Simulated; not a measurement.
**Two states of OsO₂**

```yaml
crystal:
  lattice:
    - [4.56555, 0.00000, 0.00000]
    - [0.00000, 4.56555, 0.00000]
    - [0.00000, 0.00000, 3.00117]
  atoms:
    - { symbol: Os, position: [0.00000, 0.00000, 0.00000] }
    - { symbol: Os, position: [0.50000, 0.50000, 0.50000] }
    - { symbol: O, position: [0.30400, 0.30400, 0.00000] }
    - { symbol: O, position: [0.69600, 0.69600, 0.00000] }
    - { symbol: O, position: [0.80400, 0.19600, 0.50000] }
    - { symbol: O, position: [0.19600, 0.80400, 0.50000] }
```

Method: r2SCAN, with U_eff = 1.92 eV on Os d (all-electron-ortho-atomic projectors); PAW, plane waves to 500 eV, 5×5×8 Γ-centred mesh, gaussian occupations (width 0.0522 eV), atoms fixed.

State A: Os1 up, Os2 down (collinear spin). State B: Os1 up, Os2 up (collinear spin).

Q: Which state is lower, and how do they differ?

A: State A is lower by 95.8 meV an atom at zero smearing.

```json
{"state": "A", "free energy (meV/atom)": "0.0", "largest moment in a small sphere (μB)": "0.86", "net moment (μB/cell)": "0.00", "gap on mesh (eV)": "0.30", "pressure (GPa)": "19.2", "largest force (eV/Å)": "0.95"}
{"state": "B", "free energy (meV/atom)": "95.6", "largest moment in a small sphere (μB)": "0.36", "net moment (μB/cell)": "1.33", "gap on mesh (eV)": "metal", "pressure (GPa)": "12.5", "largest force (eV/Å)": "1.04"}
```

Origin: a known structure type with other elements, at an estimated volume, so it need not be a known compound. Caveats: no spin-orbit coupling, which can shift this gap by tenths of an eV; atoms or cell far from equilibrium.

Of two timed runs behind this (inputs of 6 atoms), the shorter needed 69 s of wall time and the longer 98 s, on one thread (processor not recorded). The program was a development build.
